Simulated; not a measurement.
**Calculated 33S NMR of the central transition for SnS₂ at a changed volume**

Cell: a COD entry, relaxed with PBE at fixed cell and then changed (volume scaled by 0.94, ions relaxed).

```yaml
crystal:
  lattice:
    - [3.53141, 0.00000, 0.00000]
    - [-1.76570, 3.05829, 0.00000]
    - [0.00000, 0.00000, 5.34854]
  atoms:
    - { symbol: Sn, position: [0.00000, 0.00000, 0.00000] }
    - { symbol: S, position: [0.66667, 0.33333, 0.72072] }
    - { symbol: S, position: [0.33333, 0.66667, 0.27928] }
```

Sites (sets of like atoms) are named by element and the number of their first atom in this list.

All values are calculated (DFT, PBE, plane waves and PAW, scalar-relativistic, 420 eV cutoff, Γ-centred 14×14×8 k-points, Fermi–Dirac smearing 0.02 eV), not measured.

33S has I = 3/2 and Q = -69.40 mb (Pyykkö 2018); at 9.4 T its Larmor frequency is ν₀ = 30.8 MHz. Only the quadrupole interaction is simulated: positions count from each site's isotropic chemical shift, and shift anisotropy, dipolar and J coupling are left out.

Simulated pattern of one S site (static powder, Gaussian broadening 1 kHz):

(offset (kHz), height): (-35.61, 0), (-33.14, 95), (-30.66, 100), (-28.19, 65), (-25.72, 53), (-23.24, 46), (-20.77, 42), (-18.30, 40), (-15.82, 37), (-13.35, 36), (-10.88, 35), (-8.40, 35), (-5.93, 34), (-3.45, 34), (-0.98, 34), (1.49, 27), (3.97, 28), (6.44, 30), (8.91, 33), (11.39, 37), (13.86, 46), (16.33, 71), (18.81, 67), (21.28, 0)

Question: Which |C_Q| and η does the pattern imply?

Answer: The pattern spans 51.2 kHz before broadening and its centre of gravity is at -9.83 kHz, which fixes P_Q; the places of the horns and steps fix η. That gives P_Q = 3.48 MHz, |C_Q| = 3.48 MHz and η = 0.00. The sign of C_Q can't be read from the pattern.

An axis of threefold or higher order runs through S, so V_zz lies along it and η is zero.

Without spin–orbit coupling (the program notes it for Sn) the gradients can shift by some per cent, and by up to a factor of two, as the program warns. At this changed cell the PBE pressure is 13 GPa.

Run time: the run behind this (3 atoms in its input) took 20 s of wall time on one thread of Intel Xeon 6975P-C (Granite Rapids), with a peak memory of 0.55 GiB. Command: `dft run input.yaml --threads 1 --pin off --max-ram 3072MiB --backend cpu --events-out ev --progress --plain --runs-dir out`. The host was shared with other jobs. The program was a development build.
